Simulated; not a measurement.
The system is CoS.

```
Co S
1.0
     3.45552    0.00000    0.00000
    -1.72776    2.99257    0.00000
     0.00000    0.00000    6.74484
Co S
2 2
Direct
  0.00000 0.00000 0.00000
  0.00000 0.00000 0.50000
  0.66667 0.33333 0.25000
  0.66667 0.33333 0.75000
```

Measurements of this composition are mostly on another form, of space group No. 194.

The cell isn't the ideal one: another cell of the same crystal, with 4 atoms.

Base run:

| Quantity | Value |
| --- | --- |
| Program | unnamed code |
| Functional | PBE |
| Potentials or basis | built-in PAW |
| Cutoff | 420 eV (not typed: the program's choice for these potentials) |
| k mesh | 9 × 9 × 4 |
| Occupations | fermi-dirac, width 0.05 eV |
| Spin | collinear spin, antiferromagnetic start |
| Starting moments | [2.0, -2.0, 0.0, 0.0] μB |

Its results: band gap on the k mesh none (metal or under the smearing width); pressure -15.2 GPa; net moment 0.00 μB per cell; site moments Co +2.10, -2.10; S +0.00 μB; largest force 0.026 eV/Å.

Task: The run is repeated on the same cell with these changes: hubbard terms from none to Co d U = 3 eV; hubbard projectors from none to ortho-atomic (the default). What comes out?

Result: Band gap on the k mesh none (metal or under the smearing width); pressure -7.8 GPa; net moment 0.00 μB per cell; site moments Co +2.43, -2.43; S -0.00 μB; largest force 0.085 eV/Å.

Caveats: the magnetic or orbital state may not be the lowest (some runs).

Time and hardware: of two timed runs behind this (inputs of 4 atoms), the shorter took 70 s of wall time and the longer 2.9 min, on 2 threads of AMD EPYC 9R45 (Zen 5). Launch command: `dft run input.yaml --threads 2 --pin off --max-ram 5632MiB --backend cpu --events-out ev --progress --plain --runs-dir out`. The hosts were shared with other jobs. The program was a development build.
